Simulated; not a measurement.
S-33 NMR of the central transition in K₃VS₄

Cell: a COD entry, ions relaxed with PBE at fixed cell.

```
K V S
1.0
     9.14300    0.00000    0.00000
     0.00000   10.59000    0.00000
     0.00000    0.00000    9.10700
K V S
12 4 16
Direct
  0.05187 0.95451 0.20782
  0.44813 0.04549 0.70782
  0.55187 0.54549 0.29218
  0.94813 0.45451 0.79218
  0.94813 0.04549 0.79218
  0.55187 0.95451 0.29218
  0.44813 0.45451 0.70782
  0.05187 0.54549 0.20782
  0.13979 0.25000 0.41322
  0.36021 0.75000 0.91322
  0.63979 0.25000 0.08678
  0.86021 0.75000 0.58678
  0.21697 0.25000 0.98562
  0.28303 0.75000 0.48562
  0.71697 0.25000 0.51438
  0.78303 0.75000 0.01438
  0.99913 0.25000 0.07897
  0.50087 0.75000 0.57897
  0.49913 0.25000 0.42103
  0.00087 0.75000 0.92103
  0.19892 0.25000 0.74966
  0.30108 0.75000 0.24966
  0.69892 0.25000 0.75034
  0.80108 0.75000 0.25034
  0.33143 0.08200 0.05256
  0.16857 0.91800 0.55256
  0.83143 0.41800 0.44744
  0.66857 0.58200 0.94744
  0.66857 0.91800 0.94744
  0.83143 0.08200 0.44744
  0.16857 0.58200 0.55256
  0.33143 0.41800 0.05256
```

Sites (sets of like atoms) are named by element and the number of their first atom in this list.

Computed with an electronic-structure code: DFT, LDA, plane waves and PAW, scalar-relativistic, 420 eV cutoff, Γ-centred 3×3×3 k-points, Fermi–Dirac smearing 0.02 eV.

S-33 has I = 3/2 and Q = -69.40 mb (Pyykkö 2018); at 9.4 T its Larmor frequency is ν₀ = 30.8 MHz. Only the quadrupole interaction is simulated: positions count from each site's isotropic chemical shift, and shift anisotropy, dipolar and J coupling are left out, though they dominate static lines narrower than about 10 kHz.

(1) Give C_Q, η, the quadrupolar product P_Q = |C_Q|(1 + η²/3)^½, the second-order isotropic shift and the breadth of the pattern (static powder) for each S site.

Results:

(1) 

```json
{"site": "S17", "first shell": "1 V at 2.17 Å; also 2 K at 3.29–3.30 Å", "C_Q (MHz)": "0.557", "η": "0.86", "P_Q (MHz)": "0.622", "δ_QIS (ppm)": "-10.2", "breadth (kHz)": "2.34"}
{"site": "S21", "first shell": "1 V at 2.16 Å; also 5 K at 3.11–3.18 Å", "C_Q (MHz)": "-1.71", "η": "0.77", "P_Q (MHz)": "1.88", "δ_QIS (ppm)": "-93.0", "breadth (kHz)": "21.2"}
{"site": "S25", "first shell": "1 V at 2.15 Å; also 4 K at 3.22–3.35 Å", "C_Q (MHz)": "-0.567", "η": "0.32", "P_Q (MHz)": "0.577", "δ_QIS (ppm)": "-8.79", "breadth (kHz)": "1.75"}
```

δ_QIS = −(ν_Q²/30ν₀²)[I(I+1) − 3/4](1 + η²/3) × 10⁶ ppm with ν_Q = 3|C_Q|/[2I(2I−1)]; it falls as 1/B₀² in ppm, and the breadth as 1/B₀ in kHz.

The largest force is 0.4 eV/Å, so the atoms aren't at the calculated equilibrium and relaxing them would move these values.

The run behind this (32 atoms in its input) took 27 s of wall time on 4 threads of Intel Xeon 6975P-C (Granite Rapids), with a peak memory of 3.2 GiB. Launch command: `dft run input.yaml --threads 4 --pin off --max-ram 10240MiB --backend cpu --events-out ev --progress --plain --runs-dir out`. The host was shared, and the program was a development build.
